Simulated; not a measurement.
6 guesses for LaO₂F₂ and where they end

The calculation used DFT PBE, scalar-relativistic, plane waves, PAW. All cells share a 420 eV cutoff and Γ-centred k meshes spaced at most about 0.3 Å⁻¹ (about 0.25 or finer for metals, 2π included). No spin polarisation in the final relaxations.

Each guess was relaxed in cell and atoms at zero pressure, within the symmetry of its start. All energies are static (0 K, no zero-point motion). Coordination counts F or O atoms around La (for each partner element, those within 1.25 times its shortest distance or 1.15 times the sum of covalent radii, where it is the nearest in units of that sum or under 1.3; a plus sign parts groups by distance over the sum of covalent radii).

| guess | made from | start group | V start (Å³/atom) | end group | V end (Å³/atom) | coordination at the end | gap on mesh (eV) | E over the lowest end (meV/atom) |
| --- | --- | --- | --- | --- | --- | --- | --- | --- |
| 1 | YbCo2Si2 type | I4/mmm | 14.3 | I4/mmm | 13.2 | La 2+8 | 0 | 341 |
| 2 | La2CdNi2 type | Cmmm | 15.7 | Cmmm | 21.0 | La 2+8 | 0 | 568 |
| 3 | MgSc2Ga2 type | P4/mbm | 15.9 | P4/mbm | 12.9 | La 4+8 | 0 | 278 |
| 4 | YSi2Ni2 type | I4/mmm | 14.4 | ? | ? | ? | ? | ? |
| 5 | Eu2ZnSb2 type | P-6m2 | 16.4 | P-6m2 | 16.0 | La 11 | 0 | 0 |
| 6 | SmAl2Si2 type | P-3m1 | 16.7 | P-3m1 | 17.3 | La 12 | 0 | 1110 |

Guess 4 as it starts:

```cif
data_structure
_symmetry_space_group_name_H-M 'I4/mmm'
_symmetry_Int_Tables_number 139
_cell_length_a 3.9101
_cell_length_b 3.9101
_cell_length_c 9.4137
_cell_angle_alpha 90.000
_cell_angle_beta 90.000
_cell_angle_gamma 90.000
_cell_volume 143.92
loop_
_atom_site_label
_atom_site_type_symbol
_atom_site_symmetry_multiplicity
_atom_site_Wyckoff_symbol
_atom_site_fract_x
_atom_site_fract_y
_atom_site_fract_z
_atom_site_occupancy
La1 La 2 a 0.00000 0.00000 0.00000 1
O1 O 4 d 0.50000 0.00000 0.25000 1
F1 F 4 e 0.50000 0.50000 0.12776 1
```

**Question.** Fill in the missing row: what does this guess relax into, and where does it rank?

**Answer.** It ends in space group I4/mmm (No. 139), with a = 4.424 Å, c = 6.890 Å, 13.5 Å³/atom and no gap. It lies 1.15 eV/atom over the lowest end, above guess 6 and so the highest of the set. Counting F or O atoms around La, this end has La 2+8 and the lowest (guess 5) has La 11. The lowest (guess 5) holds O–O pairs (shortest 1.35 Å, as in superoxide); in this end the shortest O–O distance is 3.13 Å.

```
La O F
1.0
    -2.21178    2.21178    3.44512
     2.21178   -2.21178    3.44512
     2.21178    2.21178   -3.44512
La O F
1 2 2
Direct
  0.00000 0.00000 0.00000
  0.25000 0.75000 0.50000
  0.75000 0.25000 0.50000
  0.67332 0.67332 0.00000
  0.32668 0.32668 0.00000
```

Energies over the elements count from the elements' standard structures at the same level (F₂, O₂ as molecules), with no fitted energy shifts.

**Question.** Is the lowest end bound against the elements?

**Answer.** Yes: its formation energy is −2.56 eV/atom. Whether it is stable depends on the other phases of the system, which aren't compared here.

No dispersion correction is applied, so the spacing and binding between layers, chains or molecules are poorly described (Cmmm, P-3m1), and this can change margins and order among such cells. In P-6m2, I4/mmm at 13.2 Å³/atom, Cmmm, P-3m1, I4/mmm at 13.5 Å³/atom an odd number of electrons in the primitive cell allows no gap without spin; a larger cell or a magnetic state could open one. A magnetic state wasn't ruled out in cells without spin, among them P-6m2, P4/mbm, I4/mmm at 13.2 Å³/atom, Cmmm, P-3m1 and others. Cells relaxed within their symmetry can be saddle points. A lower structure may well exist outside this small set. Some candidate types were left out of the draw beforehand, so a known form may be missing.

Time and hardware: 6 of the runs behind this (PBE cell relaxation; inputs of 5 to 10 atoms) needed 51 s to 5.1 min of wall time each (median 88 s), on one thread of AMD EPYC 7R43 (Zen 3). Launch command: `dft run input.yaml --threads 1 --pin off --max-ram 2560MiB --backend cpu --events-out ev --progress --plain --runs-dir out`. The hosts were shared, and the program was a development build.
